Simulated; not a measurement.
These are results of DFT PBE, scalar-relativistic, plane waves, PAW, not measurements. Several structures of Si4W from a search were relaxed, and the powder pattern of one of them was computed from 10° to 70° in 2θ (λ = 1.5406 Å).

Cu Kα1 powder pattern (kinematic, no thermal factors).
```tsv
2θ (°)	relative intensity
21.00	100
24.07	37
24.17	38
29.70	5
30.03	5
38.41	25
38.65	50
38.85	50
42.74	26
44.17	30
47.86	7
48.31	7
49.28	3
49.43	22
49.51	3
49.92	21
58.80	21
58.92	4
59.17	4
61.29	3
61.34	3
61.66	3
62.42	3
62.96	6
63.34	6
66.27	8
67.23	7
67.91	7
69.62	9
69.75	9
```

**Question.** Which structure gives it?
A.

```cif
data_structure
_symmetry_space_group_name_H-M 'Immm'
_symmetry_Int_Tables_number 71
_cell_length_a 4.6838
_cell_length_b 5.9465
_cell_length_c 6.0122
_cell_angle_alpha 90.000
_cell_angle_beta 90.000
_cell_angle_gamma 90.000
_cell_volume 167.45
loop_
_atom_site_label
_atom_site_type_symbol
_atom_site_symmetry_multiplicity
_atom_site_Wyckoff_symbol
_atom_site_fract_x
_atom_site_fract_y
_atom_site_fract_z
_atom_site_occupancy
Si1 Si 8 l 0.00000 0.69659 0.30615 1
W1 W 2 a 0.00000 0.00000 0.00000 1
```

B.

```cif
data_structure
_symmetry_space_group_name_H-M 'I4/mmm'
_symmetry_Int_Tables_number 139
_cell_length_a 3.3294
_cell_length_b 3.3294
_cell_length_c 12.7059
_cell_angle_alpha 90.000
_cell_angle_beta 90.000
_cell_angle_gamma 90.000
_cell_volume 140.84
loop_
_atom_site_label
_atom_site_type_symbol
_atom_site_symmetry_multiplicity
_atom_site_Wyckoff_symbol
_atom_site_fract_x
_atom_site_fract_y
_atom_site_fract_z
_atom_site_occupancy
Si1 Si 4 e 0.00000 0.00000 0.21064 1
Si2 Si 4 e 0.00000 0.00000 0.40196 1
W1 W 2 a 0.00000 0.00000 0.00000 1
```

C.

```cif
data_structure
_symmetry_space_group_name_H-M 'I-42m'
_symmetry_Int_Tables_number 121
_cell_length_a 5.1455
_cell_length_b 5.1455
_cell_length_c 6.1706
_cell_angle_alpha 90.000
_cell_angle_beta 90.000
_cell_angle_gamma 90.000
_cell_volume 163.37
loop_
_atom_site_label
_atom_site_type_symbol
_atom_site_symmetry_multiplicity
_atom_site_Wyckoff_symbol
_atom_site_fract_x
_atom_site_fract_y
_atom_site_fract_z
_atom_site_occupancy
Si1 Si 8 i 0.31683 0.31683 0.84743 1
W1 W 2 a 0.00000 0.00000 0.00000 1
```

**Answer.** A. Its strongest line, at 2θ = 21.00°, has d = λ/(2 sin θ) = 4.228 Å and is the (0 1 1) reflection of the conventional Immm cell with a = 4.684 Å, b = 5.947 Å, c = 6.012 Å. The others have their strongest lines at 13.9° (I4/mmm); 22.5° (I-42m). In energy it lies 63 meV/atom above the lowest of those shown.

These are computed cells and needn't be stable.

Run times: 3 of the runs behind this (PBE cell relaxation; inputs of 5 atoms) took 31 to 71 s of wall time each, on one thread of Arm Neoverse V2. Launch command: `dft run input.yaml --threads 1 --pin off --max-ram 2560MiB --backend cpu --events-out ev --progress --plain --runs-dir out`. The hosts were shared with other jobs. The program was a development build.
